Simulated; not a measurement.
# ScF3 (ReO3 type): zero-pressure volume and bulk modulus with r²SCAN

An exercise on one series of results from a longer session: the logs are not shown, and one member is left open.

Program: an electronic-structure code. Level of theory: DFT r²SCAN, scalar-relativistic, plane waves, PAW. These are calculated values, not measurements.

## The system as given

Symmetry: Pm-3m, No. 221, cubic system. Conventional cell: a = 4.012 Å, b = 4.012 Å, c = 4.012 Å, α = 90.00°, β = 90.00°, γ = 90.00°. Sc (site symmetry m-3m) has 6 F at 2.01 Å in its first shell of neighbours. F (site symmetry 4/mmm) has 2 Sc at 2.01 Å in its first shell of neighbours.

Structure file:

```xyz
4
Lattice="4.0125 0.0000 0.0000 0.0000 4.0125 0.0000 0.0000 0.0000 4.0125" Properties=species:S:1:pos:R:3 pbc="T T T"
Sc    0.0000    0.0000    0.0000
F     2.0062    0.0000    0.0000
F     0.0000    0.0000    2.0062
F     0.0000    2.0062    0.0000
```

At PBE, an earlier run found 3.66 GPa for this cell of 16.150 Å³/atom (6×6×6 mesh), gap on the mesh 6.35 eV. The cell is compressed at this level.

Set-up of the first run:

input.yaml reads:

```yaml
crystal:
  lattice:
    - [4.012452858, 0.0, 0.0]
    - [0.0, 4.012452858, 0.0]
    - [0.0, 0.0, 4.012452858]
  atoms:
    - { symbol: Sc, position: [0.0, 0.0, 0.0] }
    - { symbol: F, position: [0.5, 0.0, 0.0] }
    - { symbol: F, position: [0.0, 0.0, 0.5] }
    - { symbol: F, position: [0.0, 0.5, 0.0] }
basis:
  ecutwfc: 500
  ecutrho_ratio: 4
kpoints:
  mp_grid: { grid: [6, 6, 6] }
hamiltonian:
  xc: r2scan
scf:
  occupations: { method: gaussian, width: 0.05 }
output:
  forces: true
  stress: true
  eigenvalues: true
```

Launch:

```console
dft run input.yaml --threads 4 --pin off --max-ram 8192MiB --backend cpu --events-out ev --progress --plain --runs-dir out
```

Steps of the session up to this table: At the given cell; Stepping to 16.296 Å³/atom; Stepping to 16.367 Å³/atom; Volume × 0.98 of the new zero; Volume × 1.02 of the new zero; Volume × 0.96 of the new zero; Volume × 1.04 of the new zero.

One table of the session follows, with a row left open; its other results are not shown here.

It belongs to the step «Energy and pressure against volume». 

```
volume (Å³/atom)  energy (meV/atom)  pressure (GPa)
          15.712               8.62            4.39
          16.040                  ?               ?
          16.367               0.00            0.00
          16.695               1.94           -1.87
          17.022               7.48           -3.54
```

Q: Estimate the row for volume (Å³/atom) = 16.040 from the others.

Worked estimate for «energy (meV/atom)». A straight line through the neighbours (15.712, 8.62) and (16.367, 0.00) gives 8.62 + (0.00 − 8.62) × (16.040 − 15.712) / (16.367 − 15.712) = 4.30; a parabola fitted to 3 rows on both sides gives 2.22.

As computed: energy (meV/atom): 2.07; pressure (GPa): 2.08. In «energy (meV/atom)» the line misses by +2.23 and the parabola by +0.15.

Wall-clock times with 4 atoms in the input, where recorded: PBE single point, 0.53 s; r2SCAN single point (7 runs), 1.2 s each. They ran on 4 threads of Arm Neoverse V1. This isn't a like-for-like benchmark. The hosts were shared, and the program was a development build.
